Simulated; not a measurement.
# 7 guesses for Si and where they end

Method: DFT PBE, scalar-relativistic, plane waves, PAW. All cells share a 420 eV cutoff and Γ-centred k meshes spaced at most about 0.3 Å⁻¹ (about 0.25 or finer for metals, 2π included). No spin polarisation in the final relaxations.

Each guess was relaxed in cell and atoms at zero pressure, within the symmetry of its start. All energies are static (0 K, no zero-point motion). Coordination counts all near atoms (those within 1.25 times the shortest such distance or 1.15 times the sum of covalent radii; a plus sign parts nearer from farther groups; a slash parts the counts of unlike sites).

| guess | made from | start group | V start (Å³/atom) | end group | V end (Å³/atom) | coordination at the end | gap on mesh (eV) | E over the lowest end (meV/atom) |
| --- | --- | --- | --- | --- | --- | --- | --- | --- |
| 1 | 4-connected net of one element | P4_122 | 15.9 | P4_122 | 19.7 | Si 4 | 0 | 0 |
| 2 | 5-connected net of one element | Pnma | 12.6 | Pnma | 16.3 | Si 6/6+2 | 0 | 77 |
| 3 | 4-connected net of one element | R32 | 19.0 | R32 | 19.8 | Si 4 | 0.19 | 27 |
| 4 | 5-connected net of one element | R-3m | 15.6 | ? | ? | ? | ? | ? |
| 5 | 3-, 4-connected net of one element | Cmme | 17.1 | Cmme | 20.9 | Si 3/4 | 0 | 61 |
| 6 | 3-, 4-connected net of one element | P-4n2 | 17.6 | P-4n2 | 16.3 | Si 5/6 | 0 | 81 |
| 7 | 4-connected net of one element | Cccm | 17.0 | Cccm | 21.3 | Si 4 | 0 | 124 |

Guess 4 as it starts:

```xyz
6
Lattice="2.7677 1.5979 3.5253 -2.7677 1.5979 3.5253 0.0000 -3.1958 3.5253" Properties=species:S:1:pos:R:3 pbc="T T T"
Si    0.0000   -1.3205    2.8707
Si    1.1436    0.6602    2.8707
Si   -1.1436    0.6602    2.8707
Si   -1.1436   -0.6602    7.7051
Si    0.0000    1.3205    7.7051
Si    1.1436   -0.6602    7.7051
```

Question: Fill in the missing row: what does this guess relax into, and where does it rank?

Answer: It ends in space group R-3m (No. 166), with a = 6.275 Å, c = 10.279 Å, 19.5 Å³/atom and no gap. It lies 79 meV/atom over the lowest end, within the noise of guess 2 and within the noise of guess 6. Counting all near atoms, this end has Si 5 and the lowest (guess 1) has Si 4.

```yaml
crystal:
  lattice:
    - [3.13763, 1.81151, 3.42627]
    - [-3.13763, 1.81151, 3.42627]
    - [0.00000, -3.62302, 3.42627]
  atoms:
    - { symbol: Si, position: [0.13898, 0.13898, 0.55524] }
    - { symbol: Si, position: [0.55524, 0.13898, 0.13898] }
    - { symbol: Si, position: [0.13898, 0.55524, 0.13898] }
    - { symbol: Si, position: [0.44476, 0.86102, 0.86102] }
    - { symbol: Si, position: [0.86102, 0.86102, 0.44476] }
    - { symbol: Si, position: [0.86102, 0.44476, 0.86102] }
```

For metals, differences of a few meV/atom aren't resolved. Kohn–Sham gaps at this level usually fall short of measured ones. The zero gap of P4_122 may come from the functional, which often closes small gaps. With atoms moved at random, Pnma came back. Other cells relaxed within their symmetry can be saddle points. The part of the Crystallography Open Database at hand lists Si in space groups No. 64, 74, 164, 191, 194 and others; no cell shown has one of them. Some candidate types were left out of the draw beforehand, so a known form may be missing.

Timing: 7 of the runs behind this (PBE cell relaxation; inputs of 4 to 8 atoms) needed 45 s to 2.5 min of wall time each (median 73 s), on one thread of various AMD EPYC, Arm Neoverse and Intel Xeon processors. Launch command: `dft run input.yaml --threads 1 --pin off --max-ram 2560MiB --backend cpu --events-out ev --progress --plain --runs-dir out`. The hosts were shared, and the program was a development build.
